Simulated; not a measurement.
## Structure search: one GeN candidate

These are results of DFT PBE, scalar-relativistic, plane waves, PAW, not measurements. Cutoff 420 eV, Gaussian smearing, Γ-centred meshes. Cell and atoms relax first on a coarse mesh, the cell is then made exact in the group found at 0.06 to 0.08 Å, and last on a converged mesh; the steps can't lower the symmetry of their start. No spin polarisation.

This trial cell of GeN was written down by chemical analogy (P-3m1, No. 164). Its size is a guess.

```
Ge N
1.0
     3.10000    0.00000    0.00000
    -1.55000    2.68468    0.00000
     0.00000    0.00000    6.70000
Ge N
2 2
Cartesian
  0.0000 0.0000 5.4739
  0.0000 0.0000 1.2261
  1.5500 0.8949 4.8441
  0.0000 1.7898 1.8559
```

Energies over the elements count from the elements' standard structures at the same level (N₂ as a molecule), with no fitted energy shifts.

Problem. Where does the relaxation end?

Solution. The symmetry stays P-3m1 (No. 164). The volume per atom grows by 16.6 %, from 13.9 to 16.3 Å³. The shortest distance stays 1.90 Å (Ge–N). The ratio c/a of the conventional cell changes by a factor of 1.18. Conventional cell: a = 3.091 Å, c = 7.859 Å. Around Ge lie 3 N at 1.90 Å and 1 Ge at 2.54 Å; around N lie 3 Ge at 1.90 Å.

```
Ge N
1.0
     3.09082    0.00000    0.00000
    -1.54541    2.67673    0.00000
     0.00000    0.00000    7.85902
Ge N
2 2
Direct
  0.00000 0.00000 0.83822
  0.00000 0.00000 0.16178
  0.66667 0.33333 0.75621
  0.33333 0.66667 0.24379
```

Problem. Give its energy and gap.

Solution.

| Quantity | Value |
| --- | --- |
| Energy over the elements | +0.181 eV/atom |
| Gap on the 12×12×4 mesh of the 4-atom cell | 0.89 eV |

The separate elements lie lower, so it is unstable against them.

The last run used Gaussian smearing of 0.02 eV. Weakly bound directions are ill-defined at this level, which has no dispersion term. Kohn–Sham gaps at this level usually fall short of measured ones. Symmetry constrained the relaxation, so the result can be a saddle point. Another cell of the same search, in Pnnm, lies 105 meV/atom lower, so this cell isn't the stable form at this level.

Time and hardware: 4 of the runs behind this (PBE cell relaxation; inputs of 4 to 8 atoms) took 15 s to 2.1 min of wall time each, on one thread of AMD EPYC 7R43 (Zen 3). Launch command: `dft run input.yaml --threads 1 --pin off --max-ram 2560MiB --backend cpu --events-out ev --progress --plain --runs-dir out`. The hosts were shared, and the program was a development build.
